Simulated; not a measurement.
All numbers below come from an electronic-structure code, DFT PBE, scalar-relativistic, plane waves, PAW. Settings: cutoff 420 eV, Γ-centred meshes spaced at most about 0.3 Å⁻¹, and about 0.25 Å⁻¹ or finer for metals (2π included), Gaussian smearing. No spin polarisation.

Each guess is relaxed in cell and atoms at zero pressure, on a coarse mesh first where it starts far from rest and then on a converged one. The steps can't lower the symmetry of the start, but it can rise. Energies are static (0 K, no zero-point motion).

Two unrelaxed guesses for Tl₂F:

Guess 1.

```yaml
crystal:
  lattice:
    - [0.00000, 4.13675, 4.13675]
    - [4.13675, 0.00000, 4.13675]
    - [4.13675, 4.13675, 0.00000]
  atoms:
    - { symbol: Tl, position: [0.62500, 0.62500, 0.62500] }
    - { symbol: Tl, position: [0.12500, 0.62500, 0.62500] }
    - { symbol: Tl, position: [0.62500, 0.62500, 0.12500] }
    - { symbol: Tl, position: [0.62500, 0.12500, 0.62500] }
    - { symbol: F, position: [0.00000, 0.00000, 0.00000] }
    - { symbol: F, position: [0.25000, 0.25000, 0.25000] }
```

Guess 2.

```yaml
crystal:
  lattice:
    - [5.55291, 0.00000, 0.00000]
    - [0.00000, 5.55291, 0.00000]
    - [0.00000, 0.00000, 5.55291]
  atoms:
    - { symbol: Tl, position: [0.75000, 0.75000, 0.75000] }
    - { symbol: Tl, position: [0.25000, 0.25000, 0.75000] }
    - { symbol: Tl, position: [0.25000, 0.75000, 0.25000] }
    - { symbol: Tl, position: [0.75000, 0.25000, 0.25000] }
    - { symbol: F, position: [0.00000, 0.00000, 0.00000] }
    - { symbol: F, position: [0.50000, 0.50000, 0.50000] }
```

**Question.** Do they relax into the same structure? If not, which is lower?

**Answer.** No. Guess 2 ends lower, by 0.37 eV/atom. Guess 1: Fd-3m at 23.6 Å³/atom → Fd-3m at 30.0 Å³/atom; Guess 2: Pn-3m at 28.5 Å³/atom → Pn-3m (cuprite type) at 34.4 Å³/atom. Counting F atoms around Tl (those within 1.25 times the shortest such distance or 1.15 times the sum of covalent radii, 1.27 where that leaves under three; the shortest distance is added where it exceeds 1.18 times the sum of covalent radii), the end of guess 1 has Tl 6 from 3.7 Å and the end of guess 2 has Tl 2 from 2.6 Å. End of guess 1. Conventional cell: a = 8.960 Å. Around Tl lie 6 Tl at 3.17 Å and 6 F at 3.71 Å; F is surrounded by 12 Tl at 3.71 Å and 4 F at 3.88 Å (long against the sum of covalent radii). End of guess 2. Conventional cell: a = 5.908 Å. Tl has 2 F at 2.56 Å and 12 Tl at 4.18 Å; F is surrounded by 4 Tl at 2.56 Å.

Ends held by symmetry can be saddle points. Neither end is the lowest form computed: that has space group P4/mmm (No. 123) and lies 98 meV/atom below the better end. Spin–orbit coupling, which can matter for Tl, is left out. Some structure types and database cells were kept out of the candidates from the start, so a known form may be missing.
